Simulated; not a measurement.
All numbers below come from DFT PBE, scalar-relativistic, plane waves, PAW. All cells share a 420 eV cutoff and Γ-centred k meshes spaced at most about 0.3 Å⁻¹ (about 0.25 or finer for metals, 2π included). Spin is collinear in cells that carry moments; the others ran without spin or lost their moments.

All energies are static (0 K, no zero-point motion).

Two forms of Al₃CoNi₂ were relaxed alike.

A. (no moments)

```yaml
crystal:
  lattice:
    - [2.85242, 0.00000, 0.00000]
    - [0.00000, 2.85242, 0.00000]
    - [0.00000, 0.00000, 8.80995]
  atoms:
    - { symbol: Al, position: [0.50000, 0.50000, 0.83625] }
    - { symbol: Al, position: [0.50000, 0.50000, 0.16375] }
    - { symbol: Al, position: [0.50000, 0.50000, 0.50000] }
    - { symbol: Co, position: [0.00000, 0.00000, 0.00000] }
    - { symbol: Ni, position: [0.00000, 0.00000, 0.66880] }
    - { symbol: Ni, position: [0.00000, 0.00000, 0.33120] }
```

B. (parallel moments up to 0.4 μB)

```yaml
crystal:
  lattice:
    - [4.07696, 0.00000, 0.00000]
    - [-2.03848, 3.53075, 0.00000]
    - [0.00000, 0.00000, 4.99181]
  atoms:
    - { symbol: Al, position: [0.00000, 0.00000, 0.00000] }
    - { symbol: Al, position: [0.33333, 0.66667, 0.66530] }
    - { symbol: Al, position: [0.66667, 0.33333, 0.33470] }
    - { symbol: Ni, position: [0.33333, 0.66667, 0.17091] }
    - { symbol: Ni, position: [0.66667, 0.33333, 0.82909] }
    - { symbol: Co, position: [0.00000, 0.00000, 0.50000] }
```

Question: Which is lower in energy, and by how much?

Answer: A is lower, by 17 meV/atom. A has space group P4/mmm (No. 123), 11.9 Å³/atom and no gap on its mesh; B has space group P-3m1 (No. 164), 12.0 Å³/atom and no gap. Their magnetic states differ too. In A, around Al on a site of symmetry 4mm lie 4 Co at 2.48 Å, 4 Ni at 2.50 Å and 6 Al at 2.85–2.96 Å; Co has 8 Al at 2.48 Å, 4 Co at 2.85 Å and 2 Ni at 2.92 Å; Ni has 8 Al at 2.50–2.51 Å, 5 Ni at 2.85–2.97 Å and 1 Co at 2.92 Å; 1 more site not described. In B, Al on a site of symmetry -3m has 2 Co at 2.50 Å, 6 Ni at 2.50 Å and 6 Al at 2.89 Å; Ni has 8 Al at 2.47–2.52 Å, 3 Co at 2.87 Å and 3 Ni at 2.91 Å; Co is surrounded by 8 Al at 2.49–2.50 Å and 6 Ni at 2.87 Å; 1 more site not described. Both come from invented guesses. Shaken at random and relaxed again, A came back. Checks on A: no imaginary mode at Γ (other wave vectors untested).

The k mesh leaves some 4 meV/atom of noise in the energy of each metallic cell. Another magnetic order may lie lower. Cells without such a test can be saddle points.
